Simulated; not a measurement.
Method: DFT PBE, scalar-relativistic, plane waves, PAW. All cells share a 420 eV cutoff and Γ-centred k meshes spaced about 0.3 Å⁻¹ or finer (0.25 for metals, 2π included). No spin polarisation.

Relaxed structures of SrTaO₂, with energies over the first row. Coordination counts O atoms around Sr and Ta (those within 1.25 times the shortest such distance or 1.15 times the sum of covalent radii, 1.27 where that leaves under three; a plus sign parts nearer from farther groups; a slash parts the counts of unlike sites).

| # | form | sites | V (Å³/atom) | coordination | ΔE (meV/atom) |
| --- | --- | --- | --- | --- | --- |
| 1 | P4/nmm | Sr 2c, 2c; Ta 2c, 2c; O 4f, 2c, 2c | 15.6 | Sr 8/1+8, Ta 1/6 | 0 |
| 2 | P4/mmm | Sr 2h; Ta 1a, 1b; O 2f, 2g | 16.4 | Sr 8, Ta 2/6 | 162 |

A further structure, relaxed alike:

Space group P4/mmm (No. 123). a = 4.106 Å, b = 4.106 Å, c = 3.504 Å, α = 90.00°, β = 90.00°, γ = 90.00°
```json
{"atom": "Sr", "site": "1c", "symmetry": "4/mmm", "x": "0.5000", "y": "0.5000", "z": "0.0000"}
{"atom": "Ta", "site": "1b", "symmetry": "4/mmm", "x": "0.0000", "y": "0.0000", "z": "0.5000"}
{"atom": "O", "site": "2e", "symmetry": "mmm.", "x": "0.0000", "y": "0.5000", "z": "0.5000"}
```

**Question.** Place it among the others.

**Answer.** It falls between rows 1 and 2, 42 meV/atom above row 1, with space group P4/mmm (No. 123) and 14.8 Å³/atom. Counting O atoms around Sr and Ta, this cell has Sr 8, Ta 4 and row 1 has Sr 8/1+8, Ta 1/6. Sr is surrounded by 8 O at 2.70 Å and 8 Ta at 3.39 Å; Ta has 4 O at 2.05 Å and 8 Sr at 3.39 Å; O has 2 Ta at 2.05 Å and 4 Sr at 2.70 Å.

These runs have no spin–orbit coupling, which can matter for Ta. In P4/mmm at 14.8 Å³/atom an odd number of electrons in the primitive cell allows no gap without spin; a larger cell or a magnetic state could open one. Trial moments fell under 0.15 μB along the way in P4/nmm and P4/mmm; another start might hold them. Row 1 has imaginary phonons (to 26i cm⁻¹ on its k mesh, which matters in a metal), so it may be a saddle point. A kick in its own cell came back all the same. With atoms moved at random, the further cell came back. Row 2 had no clear such test and can be a saddle point.

Wall times, where recorded: PBE single point (6 runs, 4 to 16 atoms), 2.4 to 16 s each on one thread; PBE cell relaxation (3 runs, 4 to 16 atoms), 28 s to 2.4 min each on one thread; PBE phonon run, 17 min on 3 threads. They ran on AMD EPYC 9R45 (Zen 5). Launch command of the longest: `dft run input.yaml --threads 3 --pin off --max-ram 7680MiB --backend cpu --events-out ev --progress --plain --runs-dir out`. The times give a sense of scale, and aren't a controlled comparison. The hosts were shared with other jobs. The program was a development build.
